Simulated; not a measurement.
Two states of CsCrCl₃

```xyz
10
Lattice="7.3992 0.0000 0.0000 3.6775 -6.3941 0.0000 0.0000 0.0000 22.0365" Properties=species:S:1:pos:R:3 pbc="T T T"
Cs    3.5209   -1.9848    8.5000
Cs    7.3278   -4.2575   11.9839
Cr    0.0953   -0.0624   10.5440
Cr    7.2246   -0.2268   13.5365
Cl    5.6830   -0.9829   11.8508
Cl    7.3058   -1.5975    9.1723
Cl    1.7094   -0.6383   11.4694
Cl    5.4178   -5.7315    8.8172
Cl    3.4198   -4.4088   11.8706
Cl    9.4142   -5.6157    9.1227
```

Method: r2SCAN, with U_eff = 2.51 eV on Cr d (all-electron-ortho-atomic projectors), dipole correction along c; PAW, plane waves to 500 eV, 3×3×1 Γ-centred mesh, fermi-dirac occupations (width 0.1 eV), atoms fixed.

State A: Cr3 up, Cr4 down (collinear spin). State B: Cr3 up, Cr4 up (collinear spin).

Q: Which state is lower, and how do they differ?

A: State A is lower by 1.9 meV an atom at zero smearing.

```tsv
state	free energy (meV/atom)	largest moment in a small sphere (μB)	net moment (μB/cell)	gap on mesh (eV)	pressure (GPa)	largest force (eV/Å)
A	0.0	4.00	2.01	0.80	1.2	8.69
B	2.1	4.01	8.01	0.87	1.2	8.72
```

Origin: a slab in vacuum, so it need not be a known compound. Caveats: the exchange-correlation potential is rough where the density is thin; an odd or shifted mesh can miss the band edges, so this level's true gap may be smaller; atoms or cell far from equilibrium; stress is the mean over slab and vacuum.

Cost: of two timed runs behind this (inputs of 10 atoms), the shorter took 3.3 min of wall time and the longer 3.7 min, on 4 threads (processor not recorded). The program was a development build.
